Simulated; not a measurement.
System: AuIO (dumbbells prototype, strained and with displaced atoms), 3 atoms in the cell.

All numbers below come from PBE with spin–orbit coupling, all-electron LAPW, point nucleus.

k-mesh 2×2×2 shifted by (0.5, 0.5, 0.5) steps; Fermi–Dirac smearing of 0.15 eV.

```
CELL_PARAMETERS angstrom
-3.23647 0.14237 3.31590
-0.04557 3.39330 3.41270
-3.41892 3.47895 -0.04008
ATOMIC_POSITIONS crystal
I 0.02653 0.92835 0.32441
Au 0.44367 0.35189 0.74637
O 0.57811 0.49263 0.89259
```

Q: What pressure does the calculation give?

A: The pressure is 14.71 GPa, so at these settings the cell is compressed and would expand.

Q: Which atom feels the largest force? Give all forces.

A: O3, 10.885 eV/Å.

```csv
atom,Fx (eV/Å),Fy (eV/Å),Fz (eV/Å)
I1,0.290,-0.197,-0.370
Au2,5.940,-6.445,-5.593
O3,-6.231,6.642,5.963
```

The k-mesh is coarse, so these values belong to this mesh and can lie far from the converged ones. The elements were drawn onto a prototype; most such cells aren't known phases.
